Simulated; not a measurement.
This input for GdAl, relaxed from a CsCl-type start to space group P4/mmm (read at 0.02 Å) was spoiled on purpose:

```yaml
crystal:
  lattice:
    - [3.6285856449, 0.0, 0.0]
    - [0.0, 3.6285856449, 0.0]
    - [0.0, 0.0, 7.3419619355]
  atoms:
    - { symbol: Gd, position: [0.0, 0.0, 0.0], spin: 7.0 }
    - { symbol: Al, position: [0.5, 0.5, 0.2499979899] }
    - { symbol: Gd, position: [0.0, 0.0, 0.5], spin: -7.0 }
    - { symbol: Al, position: [0.5, 0.5, 0.7500020101] }
basis:
  ecutwfc: 420
  ecutrho_ratio: 4
kpoints:
  mp_grids: { grid: [8, 8, 4] }
hamiltonian:
  xc: pbe
  hubbard: { sites: [{ species: Gd, l: f, u_eff: 6.0 }] }
scf:
  occupations: { method: gaussian, width: 0.05 }
  max_iter: 100
output:
  forces: true
  stress: true
magnetization:
  spin_polarized: true
```

Launched as:
```sh
dft run input.yaml --threads 2 --pin off --max-ram 2662MiB --backend cpu --events-out ev --progress --plain --runs-dir out
```

Task: What is wrong with it?

Result: A misspelt key. Against the sound input: kpoints.mp_grid: "mp_grid" → "mp_grids" (the cap on iterations is only a precaution).

What the program printed:

```
Error: YAML parse error: error: line 15 column 3: unknown field `mp_grids`, expected one of mp_grid, list, band_path, initial_grid, further_shifts
  --> <input>:15:3
   |
```

The input was refused before any iteration. Cost: 0.02 s on 2 threads of Arm Neoverse V2 (shared host), peak memory 0.021 GiB. The run before the change (PBE+U (U_eff = 6 eV on Gd 4f), 420 eV, 8×8×4 mesh) gave:

| run | P (GPa) | gap on the mesh (eV) | cell moment (μB) | largest force component (eV/Å) |
| --- | --- | --- | --- | --- |
| sound | 0.0 | metal | 0.00 | 0.000 |

The two runs also differ in their start: the sound one had the moments 7.95, 0.00, -7.95, 0.00 μB typed, and went on from the state of an earlier run.

The cell came from substitution into a structure type; whether the compound takes it is for experiment to say.

Of that run: The run wasn't fully tested for a lower electronic state.
